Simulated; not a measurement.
# Levels of theory for Al₃BO₆ (β-Ga2O3 sites, Cm)

All numbers come from a plane-wave code. All values are calculated for a non-magnetic cell, which may be hypothetical.

Al₃BO₆ on the sites of β-Ga2O3 (relaxed group Cm), relaxed with r2SCAN. Al has 6 O at 1.79–2.04 Å; Al has 6 O at 1.79–2.01 Å; Al has 4 O at 1.70–1.75 Å; B has 4 O at 1.47–1.63 Å; O has 2 B at 1.63 Å and 1 Al at 2.01 Å; O has 3 Al at 1.70–1.79 Å; O has 4 Al at 1.75–1.94 Å; O has 1 B at 1.53 Å and 3 Al at 2.01–2.04 Å (further sites aren't listed).

Space group Cm (No. 8). a = 11.696 Å, b = 2.797 Å, c = 5.300 Å, α = 90.00°, β = 102.09°, γ = 90.00°
```csv
atom,site,symmetry,x,y,z
Al,2a,m,0.1563,0.5000,0.3125
Al,2a,m,0.3462,0.0000,0.6900
Al,2a,m,0.0865,0.0000,0.7918
B,2a,m,0.4073,0.5000,0.2037
O,2a,m,0.4811,0.0000,0.2456
O,2a,m,0.0025,0.5000,0.7362
O,2a,m,0.1797,0.0000,0.5719
O,2a,m,0.3346,0.5000,0.4136
O,2a,m,0.3466,0.5000,0.9305
O,2a,m,0.1592,0.0000,0.1042
```

Band edges at fixed r2SCAN geometry:

| level | k mesh | gap (eV) | kind | edges | least direct gap (eV) |
| --- | --- | --- | --- | --- | --- |
| PBE | 10×10×6 | 5.09 | indirect | Γ–C (0.40) → Γ | 5.12 |
| r2SCAN | 10×10×6 | 5.91 | indirect | Γ–C (0.38) → Γ | 5.93 |
| HSE06 | 6×6×4 | 7.05 | indirect | Γ–V₂ (0.33) → Γ | 7.06 |
| PBE0 | 6×6×4 | 7.81 | indirect | Γ–V₂ (0.33) → Γ | 7.82 |

PBE: smearing of 0.02 eV; the others have fixed occupations.
Wave cutoffs: 420 eV, 500 eV (r2SCAN).

With HSE06 the valence top lies at Γ–V₂ (0.33 of the way from Γ) and the conduction bottom at Γ, 7.05 eV higher; the smallest vertical gap, at Γ, is 7.06 eV. Least and direct gap differ so little that the kind isn't settled.

r2SCAN covers 42 % of the step from PBE to HSE06, while HSE06 needs about 5 times r2SCAN's cost (on a coarser mesh). Direct and least gap lie within 0.04 eV at some levels, so the kind of gap isn't settled.

The meshes of the hybrids are coarse, so their gaps aren't converged to the digits shown.

Wall-clock times with 10 atoms in the input: PBE band structure, 18 s; r2SCAN single point, 35 s; r2SCAN relaxation, 77 s; PBE relaxation, 92 s; HSE06 single point, 3.4 min; PBE0 single point, 3.4 min. They ran on 4 threads of Arm Neoverse V1. Launch command: `dft run input.yaml --threads 4 --pin off --max-ram 6451MiB --backend cpu --events-out ev --progress --plain --runs-dir out`. Each time covers all that its run computed. The hosts were shared with other jobs. The program was a development build.
